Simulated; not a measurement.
Level of theory: DFT PBE, scalar-relativistic, plane waves, PAW. All cells share a 420 eV cutoff and Γ-centred k meshes spaced about 0.3 Å⁻¹ or finer (0.25 for metals, 2π included). No spin polarisation.

Temperature and zero-point effects are left out.

Two forms of ZrTe₃Pd were relaxed alike.

A.

Space group R-3c:H (No. 167). a = 8.181 Å, b = 8.181 Å, c = 12.416 Å, α = 90.00°, β = 90.00°, γ = 120.00°
```json
{"atom": "Zr", "site": "6a", "symmetry": "32", "x": "0.3333", "y": "0.6667", "z": "0.4167"}
{"atom": "Te", "site": "18e", "symmetry": ".2", "x": "0.2978", "y": "0.9645", "z": "0.0833"}
{"atom": "Pd", "site": "6b", "symmetry": "-3.", "x": "0.3333", "y": "0.6667", "z": "0.1667"}
```

B.

Space group R-3:H (No. 148). a = 7.088 Å, b = 7.088 Å, c = 19.001 Å, α = 90.00°, β = 90.00°, γ = 120.00°
```
atom  site  symmetry       x       y       z
  Zr    6c        3. 0.0000  0.0000  0.3328
  Te   18f         1  0.6717  0.0048  0.0871
  Pd    6c        3. 0.0000  0.0000  0.1650
```

Task: Which would you expect to be lower, and how large is the difference?

Result: B is lower, by 61 meV/atom. A has space group R-3c (No. 167), 24.0 Å³/atom and no gap on its mesh; B has Zr and Pd ordered on corundum sites, space group R-3 (No. 148), 27.6 Å³/atom and no gap. Counting Te atoms around Pd and Zr (those within 1.25 times the shortest such distance or 1.15 times the sum of covalent radii; a plus sign parts nearer from farther groups), A has Zr 3+6, Pd 6 and B has Zr 6, Pd 6. The lower one is the more open, so pressure narrows the difference. In A, Zr is surrounded by 3 Te at 3.02 Å, 2 Pd at 3.10 Å and 6 Te at 3.32 Å; Te is surrounded by 2 Pd at 2.79 Å, 1 Zr at 3.02 Å, 4 Te at 3.32 Å and 2 Zr at 3.32 Å; Pd has 6 Te at 2.79 Å and 2 Zr at 3.10 Å. In B, around Zr lie 6 Te at 2.87–2.92 Å and 1 Pd at 3.19 Å; Te has 2 Pd at 2.77–2.81 Å and 2 Zr at 2.87–2.92 Å; Pd has 6 Te at 2.77–2.81 Å and 1 Zr at 3.19 Å. Both come from trial cells of a structure search, whose lowest cell (P2_1/m, 26.5 Å³/atom) lies 59 meV/atom below the lower of the two.

Spin–orbit coupling, which can matter for Te, is left out. Trial moments fell under 0.15 μB along the way in R-3c and R-3; another start might hold them. Cells relaxed within their symmetry can be saddle points. Some structure types and database cells were kept out of the candidates from the start, so a known form may be missing.

Wall time of the runs with 10 atoms in the input, where recorded: PBE single point (2 runs), 32 to 40 s each; PBE cell relaxation (3 runs), 3.4 to 18 min each. They ran on one thread of Intel Xeon at 2.7 GHz. Launch command: `dft run input.yaml --threads 1 --pin off --max-ram 2560MiB --backend cpu --events-out ev --progress --plain --runs-dir out`. Each time covers all that its run computed. The hosts were shared with other jobs. The program was a development build.
